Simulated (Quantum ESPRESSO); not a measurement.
# LiF (Griceite): modes at Γ and the response to a field

Aim: the zone-centre modes of LiF (Griceite).

Calculated with Quantum ESPRESSO 7.5; DFT LDA, scalar-relativistic, plane waves, PseudoDojo norm-conserving pseudopotentials.

**1. The starting structure**

Symmetry: Fm-3m, No. 225, cubic system. Conventional cell: a = 4.028 Å, b = 4.028 Å, c = 4.028 Å, α = 90.00°, β = 90.00°, γ = 90.00°. Li has 6 F at 2.01 Å nearest. Nearest to F lie 6 Li at 2.01 Å. Farther neighbours and most contacts between anions are not listed.

**2. A first look**

A cheap run with smearing and empty bands tells whether the crystal has a gap, which decides between fixed occupations and smearing later on.

Contents of probe.in:

```
&control
   calculation = 'scf'
   prefix = 'x'
   outdir = './tmp'
   pseudo_dir = './pseudo'
   tprnfor = .true.
   tstress = .true.
   verbosity = 'high'
/
&system
   ibrav = 0
   nat = 2
   ntyp = 2
   ecutwfc = 92.0
   occupations = 'smearing'
   smearing = 'gaussian'
   degauss = 0.01
/
&electrons
   conv_thr = 1.0d-07
   mixing_beta = 0.7
   electron_maxstep = 100
/
ATOMIC_SPECIES
 Li      6.9400  Li.upf
 F      18.9984  F.upf
CELL_PARAMETERS angstrom
    -2.014000000    0.000000000    2.014000000
     0.000000000    2.014000000    2.014000000
    -2.014000000    2.014000000    0.000000000
ATOMIC_POSITIONS crystal
 Li     0.000000000   0.000000000   0.000000000
 F      0.500000000   0.500000000   0.500000000
K_POINTS automatic
 8 8 8 0 0 0
```

On the command line:

```bash
OMP_NUM_THREADS=1 mpirun -n 4 pw.x -nk 4 -in probe.in > probe.out
```

Output:

```text
[banners, grids, parts of the stress and lines that vanish by symmetry left out]
Program PWSCF v.7.5
     Message from routine setup:
     using ibrav=0 with symmetry is DISCOURAGED, use correct ibrav instead
[...]
kinetic-energy cutoff     =      92.0000  Ry
     charge density cutoff     =     368.0000  Ry
     scf convergence threshold =      1.0E-07
[...]
Exchange-correlation= SLA  PW   NOGX NOGC
                           (   1   4   0   0   0   0   0)
[...]
48 Sym. Ops., with inversion, found
[...]
(     0          1          0      )
                  (     0          0          1      )
[...]
(  0.0000000  1.0000000  0.0000000 )
                  ( -0.0000000 -0.0000000  1.0000000 )
[...]
(     1          0         -1      )
                  (     0          0         -1      )
[...]
( -0.0000000 -1.0000000 -0.0000000 )
[...]
(     0          1         -1      )
                  (     0          1          0      )
[...]
( -1.0000000  0.0000000  0.0000000 )
                  (  0.0000000  1.0000000 -0.0000000 )
[...]
number of k points=    29  Gaussian smearing, width (Ry)=  0.0100
[...]
End of self-consistent calculation
[...]
the Fermi energy is     4.7654 ev
!    total energy              =     -63.66079766 Ry
[...]
convergence has been achieved in   7 iterations
[...]
atom    1 type  1   force =     0.00000000    0.00000000   -0.00000000
     atom    2 type  2   force =    -0.00000000   -0.00000000    0.00000000
[...]
Total force =     0.000000     Total SCF correction =     0.000000
[...]
total   stress  (Ry/bohr**3)                   (kbar)     P=      -66.99
[...]
XML data file, charge density, pseudopotentials, collected wavefunctions

   JOB DONE.
```

Run time: 2.1 s. Hardware: 4 MPI ranks of AMD EPYC 9R14 (Zen 4), shared host; 7.4 s of CPU time.

Read from the output:

```yaml
volume_per_atom: 8.169 Å³
pressure: -6.699 GPa
gap_on_the_k_mesh: 8.864 eV
```

A gap of 8.9 eV opens on this mesh, so the crystal is taken as an insulator; the start stands at -6.7 GPa.

**3. Relaxing the cell and atoms**

The relaxation runs at a cutoff a fifth above that of the response, since stress converges more slowly with the basis than frequencies do. Forces and stress are brought to rest with tight thresholds.

Contents of relax.in:

```
&control
   calculation = 'vc-relax'
   prefix = 'x'
   outdir = './tmp'
   pseudo_dir = './pseudo'
   tprnfor = .true.
   tstress = .true.
   forc_conv_thr = 2.0d-05
   etot_conv_thr = 1.0d-07
   nstep = 40
/
&system
   ibrav = 0
   nat = 2
   ntyp = 2
   ecutwfc = 110
   occupations = 'fixed'
   nbnd = 7
/
&electrons
   conv_thr = 1.0d-11
   mixing_beta = 0.7
   electron_maxstep = 100
/
&ions
/
&cell
   press_conv_thr = 0.2
/
ATOMIC_SPECIES
 Li      6.9400  Li.upf
 F      18.9984  F.upf
CELL_PARAMETERS angstrom
    -2.014000000    0.000000000    2.014000000
     0.000000000    2.014000000    2.014000000
    -2.014000000    2.014000000    0.000000000
ATOMIC_POSITIONS crystal
 Li     0.000000000   0.000000000   0.000000000
 F      0.500000000   0.500000000   0.500000000
K_POINTS automatic
 10 10 10 0 0 0
```

On the command line:

```bash
OMP_NUM_THREADS=1 mpirun -n 4 pw.x -nk 4 -in relax.in > relax.out
```

Output:

```text
[banners, grids, parts of the stress and lines that vanish by symmetry left out]
[banner, memory and clock lines left out]
Program PWSCF v.7.5

[...]
kinetic-energy cutoff     =     110.0000  Ry
     charge density cutoff     =     440.0000  Ry
     scf convergence threshold =      1.0E-11
[...]
energy convergence thresh.=      1.0E-07
     force convergence thresh. =      2.0E-05
     press convergence thresh. =      2.0E-01
     Exchange-correlation= SLA  PW   NOGX NOGC
                           (   1   4   0   0   0   0   0)
[...]
48 Sym. Ops., with inversion, found
[...]
number of k points=    47
[...]
End of self-consistent calculation
[...]
highest occupied, lowest unoccupied level (ev):     0.5007    9.3649
!    total energy              =     -63.66082036 Ry
[...]
convergence has been achieved in   8 iterations
[...]
atom    1 type  1   force =     0.00000000    0.00000000   -0.00000000
     atom    2 type  2   force =     0.00000000    0.00000000    0.00000000
     Total force =     0.000000     Total SCF correction =     0.000000
[...]
total   stress  (Ry/bohr**3)                   (kbar)     P=      -66.45
[...]
number of bfgs steps    =   0
[...]
CELL_PARAMETERS (angstrom)
[...]
ATOMIC_POSITIONS (crystal)
Li              -0.0000000000        0.0000000000        0.0000000000
F                0.5000000000        0.5000000000        0.5000000000
[...]
New effective cutoffs (rho, wfc):  448.88  112.50
[...]
End of self-consistent calculation
[...]
highest occupied, lowest unoccupied level (ev):     0.7772    9.9549
!    total energy              =     -63.66223191 Ry
[...]
convergence has been achieved in   6 iterations
[...]
atom    1 type  1   force =     0.00000000    0.00000000   -0.00000000
     atom    2 type  2   force =    -0.00000000   -0.00000000   -0.00000000
     Total force =     0.000000     Total SCF correction =     0.000000
[...]
total   stress  (Ry/bohr**3)                   (kbar)     P=      -45.29
[...]
number of bfgs steps    =   1
[...]
CELL_PARAMETERS (angstrom)
[...]
ATOMIC_POSITIONS (crystal)
Li              -0.0000000000       -0.0000000000        0.0000000000
F                0.5000000000        0.5000000000        0.5000000000
[...]
New effective cutoffs (rho, wfc):  464.67  116.46
[...]
End of self-consistent calculation
[...]
highest occupied, lowest unoccupied level (ev):     1.2214   10.9038
!    total energy              =     -63.66320715 Ry
[...]
convergence has been achieved in   7 iterations
[...]
atom    1 type  1   force =     0.00000000   -0.00000000    0.00000000
     atom    2 type  2   force =     0.00000000    0.00000000   -0.00000000
     Total force =     0.000000     Total SCF correction =     0.000000
[...]
total   stress  (Ry/bohr**3)                   (kbar)     P=       -6.16
[...]
number of bfgs steps    =   2
[...]
CELL_PARAMETERS (angstrom)
[...]
ATOMIC_POSITIONS (crystal)
[...]
New effective cutoffs (rho, wfc):  467.13  117.07
[...]
End of self-consistent calculation
[...]
highest occupied, lowest unoccupied level (ev):     1.2918   11.0544
!    total energy              =     -63.66322226 Ry
[...]
convergence has been achieved in   8 iterations
[...]
atom    1 type  1   force =     0.00000000   -0.00000000    0.00000000
     atom    2 type  2   force =    -0.00000000   -0.00000000   -0.00000000
     Total force =     0.000000     Total SCF correction =     0.000000
[...]
total   stress  (Ry/bohr**3)                   (kbar)     P=        0.64
[...]
number of bfgs steps    =   3
[...]
CELL_PARAMETERS (angstrom)
[...]
ATOMIC_POSITIONS (crystal)
[...]
New effective cutoffs (rho, wfc):  466.90  117.01
[...]
End of self-consistent calculation
[...]
highest occupied, lowest unoccupied level (ev):     1.2852   11.0403
!    total energy              =     -63.66322242 Ry
[...]
convergence has been achieved in   5 iterations
[...]
atom    1 type  1   force =    -0.00000000    0.00000000   -0.00000000
     atom    2 type  2   force =     0.00000000    0.00000000   -0.00000000
     Total force =     0.000000     Total SCF correction =     0.000000
[...]
total   stress  (Ry/bohr**3)                   (kbar)     P=       -0.01
[...]
number of bfgs steps    =   4
[...]
small trust_radius: resetting bfgs history
[...]
CELL_PARAMETERS (angstrom)
[...]
ATOMIC_POSITIONS (crystal)
[...]
New effective cutoffs (rho, wfc):  466.90  117.02
[...]
End of self-consistent calculation
[...]
highest occupied, lowest unoccupied level (ev):     1.2852   11.0403
!    total energy              =     -63.66322242 Ry
[...]
convergence has been achieved in   2 iterations
[...]
atom    1 type  1   force =     0.00000000    0.00000000   -0.00000000
     atom    2 type  2   force =    -0.00000000   -0.00000000    0.00000000
     Total force =     0.000000     Total SCF correction =     0.000000
[...]
total   stress  (Ry/bohr**3)                   (kbar)     P=       -0.00
[...]
bfgs converged in   6 scf cycles and   5 bfgs steps
[...]
End of BFGS Geometry Optimization
     Final enthalpy           =     -63.6632224234 Ry
     File ./tmp/x.bfgs deleted, as requested
[...]
CELL_PARAMETERS (angstrom)
[...]
ATOMIC_POSITIONS (crystal)
Li              -0.0000000000        0.0000000000        0.0000000000
F                0.5000000000        0.5000000000        0.5000000000
[...]
Final scf calculation at the relaxed structure.
[...]
kinetic-energy cutoff     =     110.0000  Ry
     charge density cutoff     =     440.0000  Ry
     scf convergence threshold =      1.0E-13
[...]
press convergence thresh. =      2.0E-01
     Exchange-correlation= SLA  PW   NOGX NOGC
                           (   1   4   0   0   0   0   0)
[...]
48 Sym. Ops., with inversion, found
[...]
number of k points=    47
[...]
c_bands:  1 eigenvalues not converged
[...]
End of self-consistent calculation
[...]
highest occupied, lowest unoccupied level (ev):     1.2852   11.0403
!    total energy              =     -63.66322067 Ry
[...]
convergence has been achieved in   9 iterations
[...]
atom    1 type  1   force =     0.00000000    0.00000000   -0.00000000
     atom    2 type  2   force =    -0.00000000   -0.00000000    0.00000000
     Total force =     0.000000     Total SCF correction =     0.000000
[...]
total   stress  (Ry/bohr**3)                   (kbar)     P=        0.04
[...]
XML data file, charge density, pseudopotentials, collected wavefunctions
```

Elapsed: 8.6 s, on 4 MPI ranks.

Step by step:

| step | energy less that of the first step (eV) | largest force (eV/Å) | pressure (GPa) | volume (Å³) |
| --- | --- | --- | --- | --- |
| 1 | 0.0000 | 0.0000 | -6.65 | 16.34 |
| 2 | -0.0192 | 0.0000 | -4.53 | 15.79 |
| 3 | -0.0325 | 0.0000 | -0.62 | 14.99 |
| 4 | -0.0327 | 0.0000 | 0.06 | 14.87 |
| 5 | -0.0327 | 0.0000 | 0.00 | 14.89 |
| 6 | -0.0327 | 0.0000 | 0.00 | 14.89 |
| 7 | -0.0327 | 0.0000 | 0.00 | 14.89 |

| conventional cell, symmetrised | before | after | change |
| --- | --- | --- | --- |
| a (Å) | 4.028 | 3.905 | -3.1 % |
| b (Å) | 4.028 | 3.905 | -3.1 % |
| c (Å) | 4.028 | 3.905 | -3.1 % |
| volume (Å³/atom) | 8.17 | 7.44 | -8.9 % |

The relaxed structure:

```xyz
2
Lattice="-1.9525 0.0000 1.9525 0.0000 1.9525 1.9525 -1.9525 1.9525 0.0000" Properties=species:S:1:pos:R:3 pbc="T T T"
Li    0.0000    0.0000    0.0000
F    -1.9525    1.9525    1.9525
```

The last row of the table of steps is pw.x's closing run on a basis chosen anew for the final cell, so its energy can jump.

Numbers from this step:

- volume per atom: 7.443 Å³
- pressure: 0.004 GPa
- gap on the k-mesh: 9.755 eV

The volume changes by -8.9 % from the cell with which this run began.

**4. Self-consistent run for the response**

Perturbation theory inherits every error of the wavefunctions, so the threshold is set near the limit of the arithmetic. With a gap, occupations are fixed, which also allows the response to an electric field.

Contents of scf.in:

```
&control
   calculation = 'scf'
   prefix = 'x'
   outdir = './tmp'
   pseudo_dir = './pseudo'
   tprnfor = .true.
   tstress = .true.
/
&system
   ibrav = 0
   nat = 2
   ntyp = 2
   ecutwfc = 92.0
   occupations = 'fixed'
   nbnd = 7
/
&electrons
   conv_thr = 1.0d-12
   mixing_beta = 0.7
   electron_maxstep = 100
/
ATOMIC_SPECIES
 Li      6.9400  Li.upf
 F      18.9984  F.upf
CELL_PARAMETERS angstrom
    -1.952457691    0.000000000    1.952457691
     0.000000000    1.952457691    1.952457691
    -1.952457691    1.952457691    0.000000000
ATOMIC_POSITIONS crystal
 Li     0.000000000   0.000000000   0.000000000
 F      0.500000000   0.500000000   0.500000000
K_POINTS automatic
 12 12 12 0 0 0
```

On the command line:

```bash
OMP_NUM_THREADS=1 mpirun -n 4 pw.x -nk 4 -in scf.in > scf.out
```

Output:

```text
[banners, grids, parts of the stress and lines that vanish by symmetry left out]
[banner, memory and clock lines left out]
Program PWSCF v.7.5

[...]
kinetic-energy cutoff     =      92.0000  Ry
     charge density cutoff     =     368.0000  Ry
     scf convergence threshold =      1.0E-12
[...]
Exchange-correlation= SLA  PW   NOGX NOGC
                           (   1   4   0   0   0   0   0)
[...]
48 Sym. Ops., with inversion, found
[...]
number of k points=    72
[...]
End of self-consistent calculation
[...]
highest occupied, lowest unoccupied level (ev):     1.2863   11.0404
!    total energy              =     -63.66319798 Ry
[...]
convergence has been achieved in  10 iterations
[...]
atom    1 type  1   force =     0.00000000    0.00000000    0.00000000
     atom    2 type  2   force =     0.00000000    0.00000000    0.00000000
     Total force =     0.000000     Total SCF correction =     0.000000
[...]
total   stress  (Ry/bohr**3)                   (kbar)     P=       -0.10
[...]
XML data file, charge density, pseudopotentials, collected wavefunctions
```

The job ended after 2.6 s (4 MPI ranks; 9.6 s of CPU time).

This step gave:

```yaml
pressure: -0.01 GPa
gap_on_the_k_mesh: 9.754 eV
```

The cell stands at -0.01 GPa, close enough for phonons.

(Part 1 of 4 ends here.)

[Host names and launcher messages were left out of these logs when they were recorded.]

[Logs are printed without paths, hosts, clocks, repeated set-up lines and the standing remarks that a program may print on its own settings, such as how far it seeks lower states.]

[Hosts, paths, dates, database ids (printed as entryN), source tags and the programs' standing remarks are cut or masked in the printed files.]
